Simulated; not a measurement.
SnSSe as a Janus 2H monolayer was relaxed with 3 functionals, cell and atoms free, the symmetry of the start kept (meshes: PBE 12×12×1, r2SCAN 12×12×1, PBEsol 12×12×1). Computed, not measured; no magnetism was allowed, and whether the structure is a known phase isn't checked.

The PBEsol result:
```yaml
crystal:
  lattice:
    - [3.64867, 0.00000, 0.00000]
    - [-1.82434, 3.15984, 0.00000]
    - [0.00000, 0.00000, 30.32932]
  atoms:
    - { symbol: Sn, position: [0.33333, 0.66667, 0.29846] }
    - { symbol: S, position: [0.66667, 0.33333, 0.35046] }
    - { symbol: Se, position: [0.66667, 0.33333, 0.24131] }
```
The sheet repeats along a and b alone.

In-plane lattice: a = 3.649 Å, b = 3.649 Å, γ = 120.0°; thickness between the outer nuclei 3.31 Å. Sn is surrounded by 3 S at 2.63 Å and 3 Se at 2.73 Å; S is surrounded by 3 Sn at 2.63 Å; Se is surrounded by 3 Sn at 2.73 Å.

Question: Order the functionals by the relaxed area, smallest first.
A. PBE
B. r2SCAN
C. PBEsol

Answer: C (3.84 Å²/atom), B (3.89 Å²/atom), A (3.96 Å²/atom).

Question: What lattice does PBE give?

Answer: a = 3.705 Å; the area differs by +3.1 % from PBEsol's. Sn has 3 S at 2.66 Å and 3 Se at 2.76 Å; S has 3 Sn at 2.66 Å; Se has 3 Sn at 2.76 Å.

Question: What lattice does r2SCAN give?

Answer: a = 3.673 Å; the area differs by +1.3 % from PBEsol's. Around Sn lie 3 S at 2.64 Å and 3 Se at 2.74 Å; around S lie 3 Sn at 2.64 Å; around Se lie 3 Sn at 2.74 Å.

Question: Held at the r2SCAN cell, what mean stress does PBE find, and does its sign point to its own minimum?

Answer: Yes. PBE +1.12 N/m, and its relaxed area is +1.8 % from r2SCAN's. Compression counts positive, so a positive stress asks for a larger cell.
